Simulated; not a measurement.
Trial structure of TiW3N4, not yet relaxed:

```yaml
crystal:
  lattice:
    - [3.16343, 0.00000, 0.00000]
    - [-1.58171, 2.73961, 0.00000]
    - [0.00000, 0.00000, 12.39100]
  atoms:
    - { symbol: Ti, position: [0.33333, 0.66667, 0.50000] }
    - { symbol: W, position: [0.33333, 0.66667, 0.00000] }
    - { symbol: W, position: [0.33333, 0.66667, 0.25000] }
    - { symbol: W, position: [0.33333, 0.66667, 0.75000] }
    - { symbol: N, position: [0.00000, 0.00000, 0.87500] }
    - { symbol: N, position: [0.00000, 0.00000, 0.12500] }
    - { symbol: N, position: [0.00000, 0.00000, 0.37500] }
    - { symbol: N, position: [0.00000, 0.00000, 0.62500] }
```

These are results of DFT PBE, scalar-relativistic, plane waves, PAW, not measurements. Settings: cutoff 420 eV, Γ-centred mesh 6×6×2 on the computed 8-atom cell, Gaussian smearing of 0.10 eV; collinear spin from starting moments 1.0 0.0 0.0 0.0 0.0 0.0 0.0 0.0 μB.

The zero of energy is the elements' standard structures at the same level (N₂ as a molecule); no fitted shifts are applied.

Q: Estimate its pressure, forces and energy as it stands.

A: The pressure is -52.1 GPa (the mean over three directions, positive in compression), the largest force is 1.19 eV/Å, and the energy is +0.18 eV/atom against the elements. The shortest distance is 2.39 Å.

Q: How much does it gain on relaxing, and where does it end?

A: Relaxing gains about 0.70 eV/atom (the start's value is from the coarse mesh, so the gain is rough) in 18 ionic steps and ends at −0.52 eV/atom on the finer mesh. The symmetry stays P-6m2 (No. 187). The volume per atom shrinks by 24.2 %, from 13.4 to 10.2 Å³. The shortest distance goes from 2.39 Å (Ti–N and W–N) to 2.15 Å (W–N). Conventional cell: a = 2.870 Å, c = 11.412 Å. Ti has 6 N at 2.19 Å, 2 W at 2.81 Å and 6 Ti at 2.87 Å; W on a site of symmetry -6m2 has 6 N at 2.21 Å and 8 W at 2.87–2.90 Å; around N on its first site lie 6 W at 2.19–2.21 Å; 2 more sites not described.

The last run used an 18×18×4 mesh (in the run's order of axes) for its 8-atom cell and Gaussian smearing of 0.10 eV. These runs have no spin–orbit coupling, which can matter for W. The relaxation can't lower the symmetry of the start. A structure relaxed within its symmetry needn't be a true minimum. Another cell of TiW3N4 relaxed alike, in P-6m2, lies 54 meV/atom lower, so this cell isn't the stable form at this level.

Wall times with 8 atoms in the input, where recorded: PBE single point, 30 s; PBE cell relaxation (3 runs), 2.7 to 4.7 min each. They ran on one thread of Intel Xeon Platinum 8259CL (Skylake/Cascade Lake). Launch command: `dft run input.yaml --threads 1 --pin off --max-ram 2560MiB --backend cpu --events-out ev --progress --plain --runs-dir out`. Each time covers all that its run computed. The hosts were shared, so the times are rough. The program was a development build.
